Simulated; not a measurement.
# Energy ranking of B₂N₃O structures

All numbers below come from DFT PBE, scalar-relativistic, plane waves, PAW. Settings: cutoff 420 eV, Γ-centred meshes spaced at most about 0.3 Å⁻¹, and about 0.25 Å⁻¹ or finer for metals (2π included), Gaussian smearing. Spin is collinear in cells that carry moments; the others ran without spin or lost their moments.

The zero of energy is the elements' standard structures at the same level (N₂, O₂ as molecules); no fitted shifts are applied.

All energies are static (0 K, no zero-point motion). Larger cells and other orderings weren't all tried, so the list isn't exhaustive. Weakly bound directions are ill-defined at this level, which has no dispersion term (P-4m2, P4/mmm, P6/mmm at 11.7 Å³/atom, P-6m2), and this can change margins and order among such cells. In R-3m, P-6m2 an odd number of electrons in the primitive cell allows no gap without spin; a larger cell or a magnetic state could open one. A magnetic state wasn't ruled out in cells without spin, among them R-3m, P-6m2. The magnetic state reached may not be the lowest.

Invented guesses were relaxed alike, and ends that match in structure, energy and magnetic state were merged. ΔE counts from the first row. Coordination counts B or N atoms around O (for each partner element, those within 1.25 times its shortest distance or 1.15 times the sum of covalent radii, where it is the nearest in units of that sum or under 1.3; the shortest distance is added where it is long for a bond). The ends were matched against large subsets of the Crystallography Open Database and the Materials Project, so a missing match doesn't prove that a structure is unreported.

```tsv
#	reached from	type and space group	atoms	Å³/atom	coordination	ΔE (meV/atom)	gap on mesh (eV)	moments	in databases
1	Nd2Al3Ga type (R-3m)	R-3m (No. 166)	6	11.4	O 2	0	0.00	none	no match
2	random cell	P-4m2 (No. 115)	6	12.1	O 4 from 1.9 Å	589	0.00	none	no match
3	random cell	P4/mmm (No. 123)	6	8.6	O 4 from 2.2 Å	993	0.00	parallel, 1.0 μB	no match
4	random cell	P6/mmm (No. 191)	6	11.7	O 2	1146	0.00	none	no match
5	PrB2Ru3 type (P6/mmm)	P6/mmm (No. 191)	6	6.9	O 6 from 2.6 Å	1658	0.00	parallel, 1.2 μB	no match
6	Eu2Ge3Au type (P-6m2)	P-6m2 (No. 187)	6	8.3	O 3 from 1.9 Å	2916	0.00	none	no match
```

The lowest: Space group R-3m (No. 166), trigonal, a = 4.160 Å, c = 13.647 Å. B is surrounded by 1 O at 1.36 Å and 3 N at 1.51 Å; around N lie 2 B at 1.51 Å; O has 2 B at 1.36 Å. Its energy over the elements is +0.14 eV/atom. The separate elements lie lower, so it is unstable against them. An observed structure of this formula, if there is one, may be missing.

Space group R-3m:H (No. 166). a = 4.160 Å, b = 4.160 Å, c = 13.647 Å, α = 90.00°, β = 90.00°, γ = 120.00°
```csv
atom,site,symmetry,x,y,z
B,6c,3m,0.3333,0.6667,0.0673
N,9e,.2/m,0.0000,0.5000,0.0000
O,3b,-3m,0.3333,0.6667,0.1667
```

The second: Space group P-4m2 (No. 115), tetragonal, a = 2.630 Å, c = 10.516 Å. Around B lie 2 N at 1.32 Å; N on a site of symmetry 2mm is surrounded by 2 B at 1.32 Å; around N on a site of symmetry -4m2 lie 4 O at 1.86 Å; around O lie 4 N at 1.86 Å. Counting B or N atoms around O, the first has O 2 and the second has O 4 from 1.9 Å. Cells relaxed within their symmetry can be saddle points. Some types were kept out of the candidates beforehand, so the set may lack a known form.
